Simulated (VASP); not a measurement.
# C, quasi-harmonic thermal expansion: which settings are enough?

C, Fd-3m (no. 227), 2 atoms in the cell. PBE, quasi-harmonic thermal expansion; PAW potentials C (PBE set). VASP 6.6.1.

Wanted: linear expansion at 300 K within 6 %; zero point expansion within 0.03 % of volume.

Geometry: relaxed with this functional.

The series start from Plane-wave cutoff (eV): 520; k mesh: 10x10x10; Projectors in real space: False; Supercell: 2x2x2. Each series keeps the choices made before it, and each single choice may use up half of a tolerance. Times cover all steps of a run.

## Plane-wave cutoff (eV)

| Plane-wave cutoff (eV) | Linear expansion at 300 K (10⁻⁶/K) | Zero point expansion (% of volume) | Time (s) |
|---|---|---|---|
| 400 | 1.126 | 1.137 | 136 |
| 520 | 1.078 | 1.108 | 217 |
| 640 (reference) | 1.093 | 1.119 | 259 |

Chosen: 520, the loosest value from which every tighter one stays within half of the tolerance.

## k mesh

| k mesh | Linear expansion at 300 K (10⁻⁶/K) | Zero point expansion (% of volume) | Time (s) |
|---|---|---|---|
| 6x6x6 | 1.075 | 1.108 | 90 |
| 10x10x10 | 1.078 | 1.108 | 217 |
| 14x14x14 (reference) | 1.078 | 1.108 | 371 |

Chosen: 6x6x6.

## Projectors in real space

| Projectors in real space | Linear expansion at 300 K (10⁻⁶/K) | Zero point expansion (% of volume) | Time (s) |
|---|---|---|---|
| False | 1.075 | 1.108 | 90 |
| Auto | 2.307 | 1.618 | 202 |

Chosen: False; no other choice that stays within half of the tolerance saves 30 % of the time.

## Supercell

| Supercell | Linear expansion at 300 K (10⁻⁶/K) | Zero point expansion (% of volume) | Time (s) |
|---|---|---|---|
| 2x2x2 | 1.075 | 1.108 | 90 |
| 3x3x3 (reference) | 1.136 | 1.132 | 931 |

Chosen: 3x3x3; the next looser run is off by more than half of the tolerance, so convergence isn't shown beyond this value.

A joint check of all choices isn't shown.

## The input

INCAR.step1:
```
SYSTEM = C
PREC = Accurate
ENCUT = 600
EDIFF = 1E-7
ISMEAR = 0
SIGMA = 0.02
LREAL = .False.
LASPH = .True.
ALGO = Normal
NELM = 120
LWAVE = .False.
LCHARG = .False.
GGA = PE
KPAR = 8
ISIF = 2
```

INCAR.step7, as INCAR.step1 but for:
```
- ENCUT = 600
- KPAR = 8
+ ENCUT = 520
+ LPHON_DISPERSION = .True.
+ PHON_NWRITE = -2
+ KPAR = 2
+ IBRION = 6
+ NFREE = 2
+ POTIM = 0.015
+ NSW = 1
```

KPOINTS.step1:
```
k-points
0
Gamma
  14 14 14
```

KPOINTS.step7:
```
Automatic mesh
0
Gamma
  2 2 2
  0 0 0
```

QPOINTS:
```
q mesh
0
Gamma
  14 14 14
  0 0 0
```

POSCAR.step1:
```
C
 1.0000000000000000
     0.0000000000000000    1.7674525032484139    1.7674525032484139
     1.7674525032484139    0.0000000000000000    1.7674525032484139
     1.7674525032484139    1.7674525032484139    0.0000000000000000
 C
   2
Direct
  0.7500000000000001  0.7500000000000001  0.7499999999999999
  0.5000000000000001  0.5000000000000001  0.4999999999999998
```

POSCAR.step2:
```
C
 1.0000000000000000
     0.0000000000000000    1.7795173989535733    1.7795173989535733
     1.7795173989535733    0.0000000000000000    1.7795173989535733
     1.7795173989535733    1.7795173989535733    0.0000000000000000
 C
   2
Direct
  0.7500000000000002  0.7500000000000002  0.7499999999999997
  0.5000000000000001  0.5000000000000001  0.4999999999999998
```

POSCAR.step3:
```
C
 1.0000000000000000
     0.0000000000000000    1.7914208792524504    1.7914208792524504
     1.7914208792524504    0.0000000000000000    1.7914208792524504
     1.7914208792524504    1.7914208792524504    0.0000000000000000
 C
   2
Direct
  0.7500000000000000  0.7500000000000000  0.7499999999999998
  0.5000000000000000  0.5000000000000000  0.4999999999999999
```

POSCAR.step4:
```
C
 1.0000000000000000
     0.0000000000000000    1.8031682370706297    1.8031682370706297
     1.8031682370706297    0.0000000000000000    1.8031682370706297
     1.8031682370706297    1.8031682370706297    0.0000000000000000
 C
   2
Direct
  0.7499999999999999  0.7499999999999999  0.7499999999999999
  0.5000000000000000  0.5000000000000000  0.5000000000000000
```

POSCAR.step5:
```
C
 1.0000000000000000
     0.0000000000000000    1.8147644929864355    1.8147644929864355
     1.8147644929864355    0.0000000000000000    1.8147644929864355
     1.8147644929864355    1.8147644929864355    0.0000000000000000
 C
   2
Direct
  0.7499999999999999  0.7499999999999999  0.7499999999999999
  0.5000000000000000  0.5000000000000000  0.5000000000000000
```

POSCAR.step6:
```
C
 1.0000000000000000
     0.0000000000000000    1.8262144141356427    1.8262144141356427
     1.8262144141356427    0.0000000000000000    1.8262144141356427
     1.8262144141356427    1.8262144141356427    0.0000000000000000
 C
   2
Direct
  0.7500000000000000  0.7500000000000000  0.7500000000000001
  0.5000000000000000  0.5000000000000000  0.5000000000000000
```

POSCAR.step7:
```
C
 1.0000000000000000
     0.0000000000000000    5.3023575097452413    5.3023575097452413
     5.3023575097452413    0.0000000000000000    5.3023575097452413
     5.3023575097452413    5.3023575097452413    0.0000000000000000
 C
  54
Direct
  0.2500000000000000  0.2500000000000000  0.2500000000000000
  0.2500000000000001  0.2500000000000001  0.5833333333333333
  0.2500000000000001  0.2500000000000001  0.9166666666666665
  0.2500000000000002  0.5833333333333335  0.2499999999999999
  0.2500000000000001  0.5833333333333333  0.5833333333333333
  0.2500000000000001  0.5833333333333336  0.9166666666666665
  0.2500000000000000  0.9166666666666665  0.2500000000000001
  0.2500000000000001  0.9166666666666669  0.5833333333333333
  0.2499999999999997  0.9166666666666665  0.9166666666666669
  0.5833333333333335  0.2500000000000002  0.2499999999999999
  0.5833333333333333  0.2500000000000001  0.5833333333333333
  0.5833333333333336  0.2500000000000001  0.9166666666666665
  0.5833333333333333  0.5833333333333333  0.2500000000000001
  0.5833333333333333  0.5833333333333333  0.5833333333333333
  0.5833333333333331  0.5833333333333331  0.9166666666666669
  0.5833333333333335  0.9166666666666667  0.2500000000000001
  0.5833333333333333  0.9166666666666669  0.5833333333333333
  0.5833333333333331  0.9166666666666665  0.9166666666666669
  0.9166666666666664  0.2499999999999999  0.2500000000000002
  0.9166666666666669  0.2500000000000001  0.5833333333333333
  0.9166666666666665  0.2499999999999997  0.9166666666666669
  0.9166666666666667  0.5833333333333335  0.2500000000000001
  0.9166666666666669  0.5833333333333333  0.5833333333333333
  0.9166666666666665  0.5833333333333331  0.9166666666666669
  0.9166666666666669  0.9166666666666669  0.2499999999999999
  0.9166666666666669  0.9166666666666669  0.5833333333333333
  0.9166666666666665  0.9166666666666665  0.9166666666666669
  0.1666666666666666  0.1666666666666666  0.1666666666666667
  0.1666666666666667  0.1666666666666667  0.5000000000000000
  0.1666666666666667  0.1666666666666667  0.8333333333333335
  0.1666666666666666  0.4999999999999999  0.1666666666666667
  0.1666666666666667  0.4999999999999999  0.4999999999999999
  0.1666666666666665  0.4999999999999999  0.8333333333333335
  0.1666666666666666  0.8333333333333334  0.1666666666666667
  0.1666666666666667  0.8333333333333335  0.4999999999999999
  0.1666666666666669  0.8333333333333335  0.8333333333333331
  0.4999999999999999  0.1666666666666666  0.1666666666666667
  0.4999999999999999  0.1666666666666667  0.4999999999999999
  0.4999999999999999  0.1666666666666665  0.8333333333333335
  0.4999999999999999  0.4999999999999999  0.1666666666666666
  0.4999999999999999  0.4999999999999999  0.4999999999999999
  0.4999999999999999  0.4999999999999999  0.8333333333333335
  0.4999999999999999  0.8333333333333334  0.1666666666666667
  0.4999999999999999  0.8333333333333335  0.4999999999999999
  0.5000000000000004  0.8333333333333335  0.8333333333333331
  0.8333333333333334  0.1666666666666666  0.1666666666666667
  0.8333333333333335  0.1666666666666667  0.4999999999999999
  0.8333333333333335  0.1666666666666669  0.8333333333333331
  0.8333333333333334  0.4999999999999999  0.1666666666666667
  0.8333333333333335  0.4999999999999999  0.4999999999999999
  0.8333333333333335  0.5000000000000004  0.8333333333333331
  0.8333333333333334  0.8333333333333334  0.1666666666666667
  0.8333333333333334  0.8333333333333334  0.5000000000000001
  0.8333333333333334  0.8333333333333334  0.8333333333333334
```

POSCAR.step8:
```
C
 1.0000000000000000
     0.0000000000000000    5.3385521968607197    5.3385521968607197
     5.3385521968607197    0.0000000000000000    5.3385521968607197
     5.3385521968607197    5.3385521968607197    0.0000000000000000
 C
  54
Direct
  0.2500000000000000  0.2500000000000000  0.2500000000000000
  0.2500000000000000  0.2500000000000000  0.5833333333333334
  0.2499999999999999  0.2499999999999999  0.9166666666666665
  0.2500000000000000  0.5833333333333334  0.2500000000000000
  0.2500000000000002  0.5833333333333334  0.5833333333333333
  0.2499999999999999  0.5833333333333336  0.9166666666666665
  0.2499999999999998  0.9166666666666664  0.2500000000000002
  0.2499999999999998  0.9166666666666666  0.5833333333333336
  0.2499999999999996  0.9166666666666664  0.9166666666666670
  0.5833333333333334  0.2500000000000000  0.2500000000000000
  0.5833333333333334  0.2500000000000002  0.5833333333333333
  0.5833333333333336  0.2499999999999999  0.9166666666666665
  0.5833333333333333  0.5833333333333333  0.2500000000000000
  0.5833333333333334  0.5833333333333334  0.5833333333333333
  0.5833333333333331  0.5833333333333331  0.9166666666666670
  0.5833333333333335  0.9166666666666666  0.2499999999999999
  0.5833333333333335  0.9166666666666670  0.5833333333333331
  0.5833333333333335  0.9166666666666666  0.9166666666666666
  0.9166666666666664  0.2499999999999998  0.2500000000000002
  0.9166666666666666  0.2499999999999999  0.5833333333333335
  0.9166666666666664  0.2499999999999996  0.9166666666666670
  0.9166666666666666  0.5833333333333335  0.2499999999999999
  0.9166666666666670  0.5833333333333335  0.5833333333333331
  0.9166666666666666  0.5833333333333335  0.9166666666666666
  0.9166666666666666  0.9166666666666666  0.2499999999999999
  0.9166666666666666  0.9166666666666666  0.5833333333333335
  0.9166666666666666  0.9166666666666666  0.9166666666666666
  0.1666666666666667  0.1666666666666667  0.1666666666666667
  0.1666666666666667  0.1666666666666667  0.4999999999999998
  0.1666666666666666  0.1666666666666666  0.8333333333333334
  0.1666666666666667  0.4999999999999998  0.1666666666666667
  0.1666666666666665  0.4999999999999999  0.5000000000000001
  0.1666666666666666  0.4999999999999998  0.8333333333333334
  0.1666666666666667  0.8333333333333334  0.1666666666666667
  0.1666666666666665  0.8333333333333334  0.5000000000000000
  0.1666666666666668  0.8333333333333333  0.8333333333333333
  0.4999999999999998  0.1666666666666667  0.1666666666666667
  0.4999999999999999  0.1666666666666665  0.5000000000000001
  0.4999999999999998  0.1666666666666666  0.8333333333333334
  0.4999999999999999  0.4999999999999999  0.1666666666666666
  0.4999999999999999  0.4999999999999999  0.4999999999999999
  0.4999999999999998  0.4999999999999998  0.8333333333333334
  0.4999999999999999  0.8333333333333334  0.1666666666666666
  0.4999999999999999  0.8333333333333334  0.4999999999999999
  0.5000000000000003  0.8333333333333334  0.8333333333333330
  0.8333333333333334  0.1666666666666667  0.1666666666666667
  0.8333333333333334  0.1666666666666665  0.5000000000000000
  0.8333333333333333  0.1666666666666668  0.8333333333333333
  0.8333333333333334  0.4999999999999999  0.1666666666666666
  0.8333333333333334  0.5000000000000000  0.4999999999999998
  0.8333333333333334  0.5000000000000003  0.8333333333333330
  0.8333333333333333  0.8333333333333333  0.1666666666666668
  0.8333333333333334  0.8333333333333334  0.5000000000000001
  0.8333333333333333  0.8333333333333333  0.8333333333333333
```

POSCAR.step9:
```
C
 1.0000000000000000
     0.0000000000000000    5.3742626377573508    5.3742626377573508
     5.3742626377573508    0.0000000000000000    5.3742626377573508
     5.3742626377573508    5.3742626377573508    0.0000000000000000
 C
  54
Direct
  0.2500000000000000  0.2500000000000000  0.2500000000000000
  0.2500000000000000  0.2500000000000000  0.5833333333333333
  0.2500000000000000  0.2500000000000000  0.9166666666666666
  0.2500000000000000  0.5833333333333333  0.2500000000000000
  0.2499999999999999  0.5833333333333334  0.5833333333333334
  0.2499999999999999  0.5833333333333333  0.9166666666666667
  0.2500000000000000  0.9166666666666666  0.2500000000000000
  0.2500000000000000  0.9166666666666667  0.5833333333333333
  0.2499999999999999  0.9166666666666667  0.9166666666666667
  0.5833333333333333  0.2500000000000000  0.2500000000000000
  0.5833333333333334  0.2499999999999999  0.5833333333333334
  0.5833333333333333  0.2499999999999999  0.9166666666666667
  0.5833333333333333  0.5833333333333333  0.2500000000000000
  0.5833333333333333  0.5833333333333333  0.5833333333333333
  0.5833333333333333  0.5833333333333333  0.9166666666666667
  0.5833333333333333  0.9166666666666666  0.2500000000000000
  0.5833333333333333  0.9166666666666667  0.5833333333333333
  0.5833333333333329  0.9166666666666664  0.9166666666666671
  0.9166666666666666  0.2500000000000000  0.2500000000000000
  0.9166666666666667  0.2500000000000000  0.5833333333333333
  0.9166666666666667  0.2499999999999999  0.9166666666666667
  0.9166666666666664  0.5833333333333331  0.2500000000000002
  0.9166666666666667  0.5833333333333333  0.5833333333333333
  0.9166666666666664  0.5833333333333329  0.9166666666666671
  0.9166666666666667  0.9166666666666667  0.2499999999999999
  0.9166666666666667  0.9166666666666667  0.5833333333333333
  0.9166666666666667  0.9166666666666667  0.9166666666666667
  0.1666666666666667  0.1666666666666667  0.1666666666666667
  0.1666666666666667  0.1666666666666667  0.5000000000000000
  0.1666666666666666  0.1666666666666666  0.8333333333333335
  0.1666666666666668  0.5000000000000002  0.1666666666666666
  0.1666666666666666  0.4999999999999998  0.5000000000000002
  0.1666666666666666  0.5000000000000000  0.8333333333333335
  0.1666666666666666  0.8333333333333335  0.1666666666666667
  0.1666666666666668  0.8333333333333335  0.4999999999999999
  0.1666666666666666  0.8333333333333331  0.8333333333333335
  0.5000000000000002  0.1666666666666668  0.1666666666666666
  0.4999999999999998  0.1666666666666666  0.5000000000000002
  0.5000000000000000  0.1666666666666666  0.8333333333333335
  0.4999999999999999  0.4999999999999999  0.1666666666666667
  0.4999999999999999  0.4999999999999999  0.4999999999999999
  0.5000000000000000  0.5000000000000000  0.8333333333333335
  0.4999999999999999  0.8333333333333334  0.1666666666666668
  0.4999999999999999  0.8333333333333335  0.4999999999999999
  0.4999999999999999  0.8333333333333331  0.8333333333333335
  0.8333333333333335  0.1666666666666666  0.1666666666666667
  0.8333333333333335  0.1666666666666668  0.4999999999999999
  0.8333333333333331  0.1666666666666666  0.8333333333333335
  0.8333333333333335  0.4999999999999999  0.1666666666666667
  0.8333333333333335  0.4999999999999999  0.4999999999999999
  0.8333333333333331  0.4999999999999999  0.8333333333333335
  0.8333333333333335  0.8333333333333335  0.1666666666666667
  0.8333333333333331  0.8333333333333331  0.5000000000000002
  0.8333333333333331  0.8333333333333331  0.8333333333333335
```

3 further input files aren't shown.

Commands (each step's output is kept before the next begins):
```
cat potpaw_PBE.64/C/POTCAR > POTCAR
cp INCAR.step1 INCAR
cp KPOINTS.step1 KPOINTS
cp POSCAR.step1 POSCAR
mpirun -np 8 vasp_std > vasp.out
rm WAVECAR CHG
cp POSCAR.step2 POSCAR
mpirun -np 8 vasp_std > vasp.out
rm WAVECAR CHG
cp POSCAR.step3 POSCAR
mpirun -np 8 vasp_std > vasp.out
rm WAVECAR CHG
cp POSCAR.step4 POSCAR
mpirun -np 8 vasp_std > vasp.out
rm WAVECAR CHG
cp POSCAR.step5 POSCAR
mpirun -np 8 vasp_std > vasp.out
rm WAVECAR CHG
cp POSCAR.step6 POSCAR
mpirun -np 8 vasp_std > vasp.out
rm WAVECAR CHG
cp INCAR.step7 INCAR
cp KPOINTS.step7 KPOINTS
cp POSCAR.step7 POSCAR
mpirun -np 8 vasp_std > vasp.out
rm WAVECAR CHG
cp POSCAR.step8 POSCAR
mpirun -np 8 vasp_std > vasp.out
rm WAVECAR CHG
cp POSCAR.step9 POSCAR
mpirun -np 8 vasp_std > vasp.out
rm WAVECAR CHG
cp POSCAR.step10 POSCAR
mpirun -np 8 vasp_std > vasp.out
rm WAVECAR CHG
cp POSCAR.step11 POSCAR
mpirun -np 8 vasp_std > vasp.out
rm WAVECAR CHG
cp POSCAR.step12 POSCAR
mpirun -np 8 vasp_std > vasp.out
```

Limits: the static energies keep one cutoff and one mesh throughout; the series move the phonon steps alone; the cell was relaxed beforehand at a higher cutoff and on a dense mesh; whether these settings would do for relaxing it wasn't tried.

The chosen input took VASP 6.6.1 931 s on 8 cores (Intel Xeon Platinum 8259CL @ 2.50GHz (Skylake/Cascade Lake)), a shared host.
